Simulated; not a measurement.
Level of theory: DFT PBE, scalar-relativistic, plane waves, PAW. Settings: cutoff 420 eV, Γ-centred meshes spaced at most about 0.3 Å⁻¹, and about 0.25 Å⁻¹ or finer for metals (2π included), Gaussian smearing. No spin polarisation.

Temperature and zero-point effects are left out.

Two relaxed structures of Al₂B₂N:

1.

```yaml
crystal:
  lattice:
    - [-1.61262, 1.61262, 5.61207]
    - [1.61262, -1.61262, 5.61207]
    - [1.61262, 1.61262, -5.61207]
  atoms:
    - { symbol: Al, position: [0.67998, 0.67998, 0.00000] }
    - { symbol: Al, position: [0.32002, 0.32002, 0.00000] }
    - { symbol: B, position: [0.12211, 0.12211, 0.00000] }
    - { symbol: B, position: [0.87789, 0.87789, 0.00000] }
    - { symbol: N, position: [0.00000, 0.00000, 0.00000] }
```

2.

```yaml
crystal:
  lattice:
    - [2.58109, 0.00000, 0.00000]
    - [-1.29054, 2.23529, 0.00000]
    - [0.00000, 0.00000, 12.44037]
  atoms:
    - { symbol: Al, position: [0.00000, 0.00000, 0.94664] }
    - { symbol: Al, position: [0.66667, 0.33333, 0.65496] }
    - { symbol: B, position: [0.66667, 0.33333, 0.29880] }
    - { symbol: B, position: [0.33333, 0.66667, 0.80080] }
    - { symbol: N, position: [0.33333, 0.66667, 0.29880] }
```

Question: Which would you expect to be lower, and how large is the difference?

Answer: Cell 2 is lower, by 165 meV/atom. Cell 1 has space group I4/mmm (No. 139), 11.7 Å³/atom and no gap on its mesh; cell 2 has space group P3m1 (No. 156), 14.4 Å³/atom and no gap. Counting B or N atoms around Al (for each partner element, those within 1.25 times its shortest distance or 1.15 times the sum of covalent radii, where it is the nearest in units of that sum or under 1.3), cell 1 has Al 5 and cell 2 has Al 3. In cell 1, Al has 1 B at 2.22 Å and 4 B at 2.37 Å; B has 1 N at 1.37 Å, 1 Al at 2.22 Å and 4 Al at 2.37 Å; N is surrounded by 2 B at 1.37 Å. In cell 2, around Al on its first site lie 3 B at 2.35 Å and 6 Al at 2.58 Å; B on its first site is surrounded by 3 N at 1.49 Å; N is surrounded by 3 B at 1.49 Å; 2 more sites not described. Both come from invented guesses. The lowest form computed isn't among them: it has space group P-3m1 (No. 164), 9.1 Å³/atom and lies 0.37 eV/atom below the best shown.

No dispersion correction is applied, so the spacing and binding between layers, chains or molecules are poorly described (P3m1), and this can change margins and order among such cells. Cells relaxed within their symmetry can be saddle points. Some types were kept out of the candidates beforehand, so the set may lack a known form.
